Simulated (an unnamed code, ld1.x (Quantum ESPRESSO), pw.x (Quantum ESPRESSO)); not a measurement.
**From atom to crystal: TM potential for aluminium (Al)**

* Element: Al (Z = 13)
* Generator: ld1.x (Quantum ESPRESSO) 7.5
* Type: norm-conserving Troullier–Martins (Kleinman–Bylander form)
* Functional: LDA (PW92)
* Relativity: scalar-relativistic
* Frozen core: [Ne]
* Valence charge: 3
* Reference configuration: 3s2 3p1
* Partial waves: 3s (bound): rc 2.15 bohr; 3d channel at -0.1 Ry: rc 2.90 bohr; 3p (bound): rc 2.70 bohr
* Local potential: the p channel
* Core correction: Bessel-smoothed model core inside 1.50 bohr

Atomic tests: cutoffs needed: 10 Ry and 25 Ry (the cutoffs (Ry, on a coarse ladder) from which the occupation-weighted sum of valence levels, in a spherical-Bessel basis at the reference potential, stays within 10 and 1 mRy of its value at 400 Ry); ghost test: no extra level below or beside the all-electron valence levels (s, d, p, f tested) (spherical-Bessel basis up to 400 Ry, 20 bohr box); largest excitation error: -12 meV (all-electron minus pseudo) for 3s0 3p3, out of 7 test configurations.

Crystal test: fcc Al in pw.x 7.5, no spin, 14³ k-points, Fermi–Dirac smearing 0.01 Ry, cutoffs 50/200 Ry. The reference is all-electron LAPW (unnamed code) with the same functional, mesh and smearing; V0 and B0 come from Birch–Murnaghan fits to the pressures at five volumes. Errors are pseudo minus all-electron; Δ is the rms difference of the E(V) curves that follow from these fits, minima aligned, over ±6 % about the mean V0. Mesh and smearing are coarse, so the numbers serve the comparison and aren't converged zero-temperature values; the lattice is a test structure that the element need not adopt.

All-electron: a0 = 3.983 Å (V0 = 15.80 Å³/atom), B0 = 82.8 GPa.

Q: How far does the potential miss the all-electron equation of state?

A: mean pressure error (GPa): -0.48; a0 (Å): 3.975; a0 error (%): -0.20; B0 error (%): +0.1; Δ (meV/atom): 1.7. The largest radius (2.90 bohr) exceeds half the bond length (2.66 bohr), so the spheres overlap, which is one possible source of error among others.

```csv
V (Å³/atom),P all-electron (GPa),P pseudo (GPa)
15.050,4.50,3.90
15.446,1.97,1.44
15.842,-0.23,-0.70
16.238,-2.14,-2.56
16.634,-3.79,-4.17
```

Q: At the middle volume, how do free energy and pressure move when the wave cutoff is lowered (ecutrho kept at four times it)?

A:

| cutoff (Ry) | shift of F (meV/atom) | shift of P (GPa) |
| --- | --- | --- |
| 22 | +14.5 | -0.47 |
| 30 | +1.5 | -0.07 |
| 40 | +0.8 | +0.01 |

The run at the middle volume (104 k-points, 6 iterations) took about 4.9 s on one core of a shared host (Intel(R) Xeon(R) Platinum 8375C CPU @ 2.90GHz, 96 threads, 744 GiB, load 48).
